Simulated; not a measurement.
Trial structures of As₃Se₂: starts and ends

All numbers below come from an electronic-structure code, DFT PBE, scalar-relativistic, plane waves, PAW. All cells share a 420 eV cutoff and Γ-centred k meshes spaced at most about 0.3 Å⁻¹ (about 0.25 or finer for metals, 2π included). No spin polarisation in the final relaxations.

Each guess was relaxed in cell and atoms at zero pressure, within the symmetry of its start. All energies are static (0 K, no zero-point motion). Coordination counts Se atoms around As (those within 1.25 times the shortest such distance or 1.15 times the sum of covalent radii; a plus sign parts nearer from farther groups; the shortest distance is added where it is long for a bond; a slash parts the counts of unlike sites).

| guess | made from | start group | V start (Å³/atom) | end group | V end (Å³/atom) | coordination at the end | gap on mesh (eV) | E over the lowest end (meV/atom) |
| --- | --- | --- | --- | --- | --- | --- | --- | --- |
| 1 | Ce2O3 type | P321 | 22.9 | P321 | 29.7 | As 2 | 0 | 111 |
| 2 | Pr2O3 type | P-3m1 | 23.4 | P-3m1 | 24.4 | As 1+3/6 from 3.1 Å | 0 | 163 |
| 3 | Mg2C3 type | C2/m | 20.7 | C2/m | 23.4 | As 2/3 | 0 | 0 |
| 4 | Fe3Ge2 type | P-6m2 | 24.1 | ? | ? | ? | ? | ? |

Guess 4 as it starts:

```yaml
crystal:
  lattice:
    - [4.84107, 0.00000, 0.00000]
    - [-2.42053, 4.19249, 0.00000]
    - [0.00000, 0.00000, 5.94466]
  atoms:
    - { symbol: As, position: [0.00000, 0.00000, 0.74540] }
    - { symbol: As, position: [0.00000, 0.00000, 0.25460] }
    - { symbol: As, position: [0.66667, 0.33333, 0.00000] }
    - { symbol: Se, position: [0.66667, 0.33333, 0.50000] }
    - { symbol: Se, position: [0.33333, 0.66667, 0.00000] }
```

Question: Fill in the missing row: what does this guess relax into, and where does it rank?

Answer: It ends in space group P-6m2 (No. 187), with a = 4.749 Å, c = 5.697 Å, 22.3 Å³/atom and no gap. It lies 275 meV/atom over the lowest end, above guess 2 and so the highest of the set. Counting Se atoms around As, this end has As 5/6 from 3.0 Å and the lowest (guess 3) has As 2/3. This end holds As–As pairs (shortest 2.52 Å); in the lowest (guess 3) the shortest As–As distance is 2.75 Å, near bonding range too.

```
As Se
1.0
     4.74862    0.00000    0.00000
    -2.37431    4.11243    0.00000
     0.00000    0.00000    5.69711
As Se
3 2
Cartesian
  0.0000 0.0000 4.1080
  0.0000 0.0000 1.5891
  2.3743 1.3708 0.0000
  2.3743 1.3708 2.8486
  0.0000 2.7416 0.0000
```

The zero of energy is the elements' standard structures at the same level; no fitted shifts are applied.

Question: Is the lowest end bound against the elements?

Answer: No: its formation energy is +0.21 eV/atom. It can't be a ground state, since the elements alone are lower.

Weakly bound directions are ill-defined at this level, which has no dispersion term (C2/m, P321, P-3m1), and this can change margins and order among such cells. In C2/m, P321, P-3m1, P-6m2 an odd number of electrons in the primitive cell allows no gap without spin; a larger cell or a magnetic state could open one. A magnetic state wasn't ruled out in cells without spin, among them C2/m, P321, P-3m1, P-6m2. The reference forms of As and Se are held partly by dispersion forces, which this level lacks. Cells relaxed within their symmetry can be saddle points. A lower structure may well exist outside this small set. Some structure types and database cells were kept out of the candidates from the start, so a known form may be missing.

Time and hardware: 4 of the runs behind this (PBE cell relaxation; inputs of 5 atoms) needed 5.2 to 38 min of wall time each, on one thread of Arm Neoverse V2. Launch command: `dft run input.yaml --threads 1 --pin off --max-ram 2560MiB --backend cpu --events-out ev --progress --plain --runs-dir out`. The hosts were shared with other jobs. The program was a development build.
